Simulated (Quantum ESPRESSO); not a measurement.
# TePb (Fm-3m): phonons against volume, part 2 of 8

Which modes of TePb drive its thermal expansion?

Quantum ESPRESSO 7.5; DFT LDA, scalar-relativistic, plane waves, GBRV ultrasoft pseudopotentials.

So far. Step 2 (A first coarse run): The start is under -1.9 GPa at this level and looks like an insulator or semiconductor on this mesh.

### 3. Relaxation

The vibrations must be taken about the equilibrium of this functional, not about the starting cell, so the structure is relaxed.

Contents of relax.in:

```
&control
   calculation = 'vc-relax'
   prefix = 'x'
   outdir = './tmp'
   pseudo_dir = './pseudo'
   tprnfor = .true.
   tstress = .true.
   forc_conv_thr = 2.0d-05
   etot_conv_thr = 1.0d-07
   nstep = 40
/
&system
   ibrav = 0
   nat = 2
   ntyp = 2
   ecutwfc = 30.0
   ecutrho = 180.0
   occupations = 'fixed'
   nbnd = 12
/
&electrons
   conv_thr = 1.0d-11
   mixing_beta = 0.7
   electron_maxstep = 100
/
&ions
/
&cell
   press_conv_thr = 0.1
/
ATOMIC_SPECIES
 Te    127.6000  Te.upf
 Pb    207.2000  Pb.upf
CELL_PARAMETERS angstrom
     0.000000000    3.231000000    3.231000000
     3.231000000    0.000000000    3.231000000
     3.231000000    3.231000000    0.000000000
ATOMIC_POSITIONS crystal
 Te     0.500000000   0.500000000   0.500000000
 Pb     0.000000000   0.000000000   0.000000000
K_POINTS automatic
 8 8 8 0 0 0
```

Launch:

```sh
$ OMP_NUM_THREADS=1 mpirun -n 8 pw.x -nk 8 -in relax.in > relax.out
```

What it wrote:

```text
[banner, memory and clock lines left out]
Program PWSCF v.7.5

     Message from routine setup:
     using ibrav=0 with symmetry is DISCOURAGED, use correct ibrav instead

     G-vector sticks info

     bravais-lattice index     =            0
     lattice parameter (alat)  =       8.6348  a.u.
     unit-cell volume          =     455.2369 (a.u.)^3
     number of atoms/cell      =            2
     number of atomic types    =            2
     number of electrons       =        20.00
     number of Kohn-Sham states=           12
     kinetic-energy cutoff     =      30.0000  Ry
     charge density cutoff     =     180.0000  Ry
     scf convergence threshold =      1.0E-11
     mixing beta               =       0.7000
     number of iterations used =            8  plain     mixing
     energy convergence thresh.=      1.0E-07
     force convergence thresh. =      2.0E-05
     press convergence thresh. =      1.0E-01
     Exchange-correlation= SLA  PZ   NOGX NOGC
                           (   1   1   0   0   0   0   0)
     nstep                     =           40

     celldm(1)=   8.634771  celldm(2)=   0.000000  celldm(3)=   0.000000
     celldm(4)=   0.000000  celldm(5)=   0.000000  celldm(6)=   0.000000

     crystal axes: (cart. coord. in units of alat)
               a(1) = (   0.000000   0.707107   0.707107 )
               a(2) = (   0.707107   0.000000   0.707107 )
               a(3) = (   0.707107   0.707107   0.000000 )

     reciprocal axes: (cart. coord. in units 2 pi/alat)
               b(1) = ( -0.707107  0.707107  0.707107 )
               b(2) = (  0.707107 -0.707107  0.707107 )
               b(3) = (  0.707107  0.707107 -0.707107 )

     PseudoPot. # 1 for Te read from file:
     ./pseudo/Te.upf
     Pseudo is Ultrasoft + core correction, Zval =  6.0
     Using radial grid of  891 points,  5 beta functions with:
                l(1) =   0
                l(2) =   0
                l(3) =   1
                l(4) =   1
                l(5) =   2
     Q(r) pseudized with  6 coefficients,  rinner =    1.800   1.800   1.800
                                                       1.800   1.800

     PseudoPot. # 2 for Pb read from file:
     ./pseudo/Pb.upf
     Pseudo is Ultrasoft + core correction, Zval = 14.0
     Using radial grid of  899 points,  6 beta functions with:
                l(1) =   0
                l(2) =   0
                l(3) =   1
                l(4) =   1
                l(5) =   2
                l(6) =   2
     Q(r) pseudized with  6 coefficients,  rinner =    1.000   1.000   1.000
                                                       1.000   1.000

     atomic species   valence    mass     pseudopotential
     Te                6.00   127.60000     Te( 1.00)
     Pb               14.00   207.20000     Pb( 1.00)

     48 Sym. Ops., with inversion, found

   Cartesian axes

     site n.     atom                  positions (alat units)
         1        Te     tau(   1) = (   0.7071068   0.7071068   0.7071068  )
         2        Pb     tau(   2) = (   0.0000000   0.0000000   0.0000000  )

     number of k points=    29
                       cart. coord. in units 2pi/alat
        k(    1) = (   0.0000000   0.0000000   0.0000000), wk =   0.0039062
        k(    2) = (   0.0883883   0.0883883  -0.0883883), wk =   0.0312500
        k(    3) = (   0.1767767   0.1767767  -0.1767767), wk =   0.0312500
        k(    4) = (   0.2651650   0.2651650  -0.2651650), wk =   0.0312500
        k(    5) = (  -0.3535534  -0.3535534   0.3535534), wk =   0.0156250
        k(    6) = (   0.1767767   0.0000000   0.0000000), wk =   0.0234375
        k(    7) = (   0.2651650   0.0883883  -0.0883883), wk =   0.0937500
        k(    8) = (   0.3535534   0.1767767  -0.1767767), wk =   0.0937500
        k(    9) = (  -0.2651650  -0.4419417   0.4419417), wk =   0.0937500
        k(   10) = (  -0.1767767  -0.3535534   0.3535534), wk =   0.0937500
        k(   11) = (  -0.0883883  -0.2651650   0.2651650), wk =   0.0937500
        k(   12) = (   0.0000000  -0.1767767   0.1767767), wk =   0.0468750
        k(   13) = (   0.3535534   0.0000000   0.0000000), wk =   0.0234375
        k(   14) = (   0.4419417   0.0883883  -0.0883883), wk =   0.0937500
        k(   15) = (  -0.1767767  -0.5303301   0.5303301), wk =   0.0937500
        k(   16) = (  -0.0883883  -0.4419417   0.4419417), wk =   0.0937500
[...]
Dense  grid:    18499 G-vectors     FFT dimensions: (  40,  40,  40)

     Smooth grid:    10081 G-vectors     FFT dimensions: (  32,  32,  32)

     Check: negative core charge=   -0.000002

     Initial potential from superposition of free atoms

     starting charge      19.9980, renormalised to      20.0000

     negative rho (up, down):  1.731E-02 0.000E+00
     Starting wfcs are   13 randomized atomic wfcs

     per-process dynamical memory:    21.7 Mb

     Self-consistent Calculation

     iteration #  1     ecut=    30.00 Ry     beta= 0.70
     Davidson diagonalization with overlap
     ethr =  1.00E-02,  avg # of iterations =  2.2

     Threshold (ethr) on eigenvalues was too large:
     Diagonalizing with lowered threshold

     Davidson diagonalization with overlap
     ethr =  1.61E-04,  avg # of iterations =  2.7

     negative rho (up, down):  1.655E-02 0.000E+00

     total energy              =    -190.61029879 Ry
     estimated scf accuracy    <       0.03130919 Ry

     iteration #  2     ecut=    30.00 Ry     beta= 0.70
     Davidson diagonalization with overlap
     ethr =  1.57E-04,  avg # of iterations =  2.8

     negative rho (up, down):  1.688E-02 0.000E+00

     total energy              =    -190.61895932 Ry
     estimated scf accuracy    <       0.01585186 Ry

     iteration #  3     ecut=    30.00 Ry     beta= 0.70
     Davidson diagonalization with overlap
     ethr =  7.93E-05,  avg # of iterations =  2.1

     negative rho (up, down):  1.686E-02 0.000E+00

     total energy              =    -190.62238218 Ry
     estimated scf accuracy    <       0.00011609 Ry

     iteration #  4     ecut=    30.00 Ry     beta= 0.70
     Davidson diagonalization with overlap
     ethr =  5.80E-07,  avg # of iterations =  8.1

     negative rho (up, down):  1.692E-02 0.000E+00

     total energy              =    -190.62247153 Ry
     estimated scf accuracy    <       0.00005301 Ry

     iteration #  5     ecut=    30.00 Ry     beta= 0.70
     Davidson diagonalization with overlap
     ethr =  2.65E-07,  avg # of iterations =  2.6

     negative rho (up, down):  1.698E-02 0.000E+00

     total energy              =    -190.62247894 Ry
     estimated scf accuracy    <       0.00000516 Ry

[...]
2        Pb     tau(   2) = (  -0.0000000  -0.0000000   0.0000000  )

     number of k points=    29
                       cart. coord. in units 2pi/alat
[...]
k(   22) = (   0.3585200   0.1792600  -0.0000000), wk =   0.0937500
        k(   23) = (  -0.2688900  -0.4481500   0.6274100), wk =   0.1875000
        k(   24) = (  -0.1792600  -0.3585200   0.5377800), wk =   0.0937500
        k(   25) = (  -0.1792600  -0.5377800   0.7170400), wk =   0.0937500
        k(   26) = (  -0.0896300  -0.4481500   0.6274100), wk =   0.1875000
        k(   27) = (   0.0000000  -0.3585200   0.5377800), wk =   0.0937500
        k(   28) = (  -0.7170400   0.1792600  -0.0000000), wk =   0.0468750
        k(   29) = (  -0.7170400   0.3585200  -0.0000000), wk =   0.0234375

     Dense  grid:    17933 G-vectors     FFT dimensions: (  40,  40,  40)

     Smooth grid:     9721 G-vectors     FFT dimensions: (  30,  30,  30)

     Check: negative core charge=   -0.000002

     Initial potential from superposition of free atoms

     starting charge      19.9980, renormalised to      20.0000

[...]
Starting wfcs are   13 randomized atomic wfcs

     per-process dynamical memory:    28.9 Mb

     Self-consistent Calculation

[...]
total energy              =    -190.62363260 Ry
[...]
iteration #  7     ecut=    30.00 Ry     beta= 0.70
     Davidson diagonalization with overlap
     ethr =  2.09E-10,  avg # of iterations = 10.8

[...]
total energy              =    -190.62363271 Ry
     estimated scf accuracy    <       0.00000008 Ry

     iteration #  8     ecut=    30.00 Ry     beta= 0.70
     Davidson diagonalization with overlap
     ethr =  2.09E-10,  avg # of iterations =  2.5

[...]
total energy              =    -190.62363273 Ry
     estimated scf accuracy    <          1.4E-09 Ry

     iteration #  9     ecut=    30.00 Ry     beta= 0.70
     Davidson diagonalization with overlap
     ethr =  7.01E-12,  avg # of iterations = 10.0

     negative rho (up, down):  1.687E-02 0.000E+00

     total energy              =    -190.62363273 Ry
     estimated scf accuracy    <          1.7E-09 Ry

     iteration # 10     ecut=    30.00 Ry     beta= 0.70
     Davidson diagonalization with overlap
     ethr =  7.01E-12,  avg # of iterations =  2.0

     negative rho (up, down):  1.687E-02 0.000E+00

     total energy              =    -190.62363273 Ry
     estimated scf accuracy    <          4.0E-11 Ry

     iteration # 11     ecut=    30.00 Ry     beta= 0.70
     Davidson diagonalization with overlap
     ethr =  2.02E-13,  avg # of iterations =  9.7

     negative rho (up, down):  1.687E-02 0.000E+00

     total energy              =    -190.62363273 Ry
     estimated scf accuracy    <          3.2E-11 Ry

     iteration # 12     ecut=    30.00 Ry     beta= 0.70
     Davidson diagonalization with overlap
     ethr =  1.62E-13,  avg # of iterations =  2.0

     negative rho (up, down):  1.687E-02 0.000E+00

     total energy              =    -190.62363273 Ry
     estimated scf accuracy    <          3.9E-12 Ry

     iteration # 13     ecut=    30.00 Ry     beta= 0.70
     Davidson diagonalization with overlap
     ethr =  1.00E-13,  avg # of iterations =  2.0

     negative rho (up, down):  1.687E-02 0.000E+00

     total energy              =    -190.62363273 Ry
     estimated scf accuracy    <          1.8E-12 Ry

     iteration # 14     ecut=    30.00 Ry     beta= 0.70
     Davidson diagonalization with overlap
     ethr =  1.00E-13,  avg # of iterations =  1.0

     negative rho (up, down):  1.687E-02 0.000E+00

     End of self-consistent calculation

          k = 0.0000 0.0000 0.0000 (  1243 PWs)   bands (ev):

[...]
k = 0.0896 0.0896-0.0896 (  1218 PWs)   bands (ev):

[...]
k = 0.1793 0.1793-0.1793 (  1227 PWs)   bands (ev):

[...]
k = 0.2689 0.2689-0.2689 (  1209 PWs)   bands (ev):

[...]
k = 0.1793 0.0000 0.0000 (  1219 PWs)   bands (ev):

[...]
k = 0.2689 0.0896-0.0896 (  1225 PWs)   bands (ev):

[...]
k = 0.3585 0.1793-0.1793 (  1205 PWs)   bands (ev):

[...]
k =-0.0896-0.2689 0.2689 (  1212 PWs)   bands (ev):

[...]
k = 0.0000-0.1793 0.1793 (  1229 PWs)   bands (ev):

[...]
k = 0.3585 0.0000 0.0000 (  1198 PWs)   bands (ev):

[...]
k = 0.4482 0.0896-0.0896 (  1223 PWs)   bands (ev):

[...]
k =-0.1793-0.5378 0.5378 (  1217 PWs)   bands (ev):

[...]
k =-0.0896-0.4482 0.4482 (  1200 PWs)   bands (ev):

[...]
k = 0.0000-0.3585 0.3585 (  1203 PWs)   bands (ev):

[...]
k = 0.5378 0.0000 0.0000 (  1218 PWs)   bands (ev):

[...]
k =-0.0896-0.6274 0.6274 (  1209 PWs)   bands (ev):

[...]
k = 0.0000-0.5378 0.5378 (  1214 PWs)   bands (ev):

[...]
k =-0.7170-0.0000-0.0000 (  1234 PWs)   bands (ev):

[...]
k = 0.3585 0.1793-0.0000 (  1216 PWs)   bands (ev):

    -8.9727  -8.9470  -8.9310  -8.9143  -8.9131  -3.7914   0.2741   5.0578
     6.1371   6.5857   9.8645  10.4134

          k =-0.2689-0.4482 0.6274 (  1212 PWs)   bands (ev):

    -8.9799  -8.9519  -8.9265  -8.9127  -8.9076  -3.2557  -0.4559   4.6941
     5.4164   6.9510   9.3290  10.8168

          k =-0.1793-0.3585 0.5378 (  1208 PWs)   bands (ev):

    -8.9823  -8.9545  -8.9222  -8.9150  -8.9049  -2.9271  -0.8701   4.7351
     4.9559   7.2282   8.9101  11.2792

          k =-0.1793-0.5378 0.7170 (  1210 PWs)   bands (ev):

    -9.0013  -8.9414  -8.9344  -8.9067  -8.9026  -3.1164  -0.1293   4.1205
     4.5450   5.9125  10.9790  11.6199

          k =-0.0896-0.4482 0.6274 (  1208 PWs)   bands (ev):

    -9.0006  -8.9465  -8.9276  -8.9118  -8.9001  -2.7872  -0.5233   3.6723
     4.3343   6.6433   9.9565  12.1905

          k = 0.0000-0.3585 0.5378 (  1203 PWs)   bands (ev):

    -8.9912  -8.9510  -8.9201  -8.9183  -8.9028  -2.8569  -0.6387   3.8590
     4.6566   7.2318   9.1467  11.8994

          k =-0.7170 0.1793-0.0000 (  1200 PWs)   bands (ev):

    -9.0153  -8.9387  -8.9358  -8.9043  -8.8975  -2.7751  -0.1482   3.1123
     4.3541   5.7246  11.4317  11.4727

          k =-0.7170 0.3585-0.0000 (  1216 PWs)   bands (ev):

    -9.0026  -8.9473  -8.9204  -8.9204  -8.8975  -2.6810  -0.5039   3.6621
     3.6621   7.3408   9.2890  12.9107

     highest occupied, lowest unoccupied level (ev):     7.7541    8.2831

!    total energy              =    -190.62363273 Ry
     estimated scf accuracy    <          4.9E-14 Ry

     The total energy is the sum of the following terms:
     one-electron contribution =     -43.95638710 Ry
     hartree contribution      =      34.42801432 Ry
     xc contribution           =     -77.56279905 Ry
     ewald contribution        =    -103.53246091 Ry

     convergence has been achieved in  14 iterations

     negative rho (up, down):  1.687E-02 0.000E+00

     Forces acting on atoms (cartesian axes, Ry/au):

     atom    1 type  1   force =    -0.00000000    0.00000000    0.00000000
     atom    2 type  2   force =     0.00000000   -0.00000000   -0.00000000

     Total force =     0.000000     Total SCF correction =     0.000000

     Computing stress (Cartesian axis) and pressure

     negative rho (up, down):  1.687E-02 0.000E+00
          total   stress  (Ry/bohr**3)                   (kbar)     P=        0.08
   0.00000057   0.00000000   0.00000000            0.08        0.00        0.00
   0.00000000   0.00000057  -0.00000000            0.00        0.08       -0.00
   0.00000000  -0.00000000   0.00000057            0.00       -0.00        0.08

     XML data file, charge density, pseudopotentials, collected wavefunctions
```

Run time: 22 s. Hardware: 8 MPI ranks of Arm Neoverse N1, shared host.

Step by step:

```
step  energy less that of the first step (eV)  largest force (eV/Å)  volume (Å³)
   1                                   0.0000                0.0000        67.46
   2                                  -0.0065                0.0000        66.82
   3                                  -0.0134                0.0000        65.86
   4                                  -0.0164                0.0000        64.62
   5                                  -0.0164                0.0000        64.69
   6                                  -0.0164                0.0000        64.69
   7                                  -0.0156                0.0000        64.69
```

```
conventional cell, symmetrised  before  after  change
                         a (Å)   6.462  6.372  -1.4 %
                         b (Å)   6.462  6.372  -1.4 %
                         c (Å)   6.462  6.372  -1.4 %
              volume (Å³/atom)   33.73  32.35  -4.1 %
```

The relaxed structure:

```
Te Pb
1.0
     0.00000    3.18624    3.18624
     3.18624    0.00000    3.18624
     3.18624    3.18624    0.00000
Te Pb
1 1
Cartesian
  3.1862 3.1862 3.1862
  0.0000 0.0000 0.0000
```

This step gave:

- volume per atom: 32.35 Å³
- pressure: 0.008 GPa
- gap on the k-mesh: 0.5290 eV

After the last step pw.x solved the final cell once more on a basis chosen for it, which moves the energy without moving the atoms.

(Part 2 of 8 ends here.)

[Logs are printed without paths, hosts, clocks, repeated set-up lines and the standing remarks that a program may print on its own settings, such as how far it seeks lower states.]

[Hosts, paths, dates, database ids (printed as entryN), source tags and the programs' standing remarks are cut or masked in the printed files.]

[A step with changed settings may run another functional than the one named; its input shows which.]

[Of the runs on displaced cells, only some may be shown.]
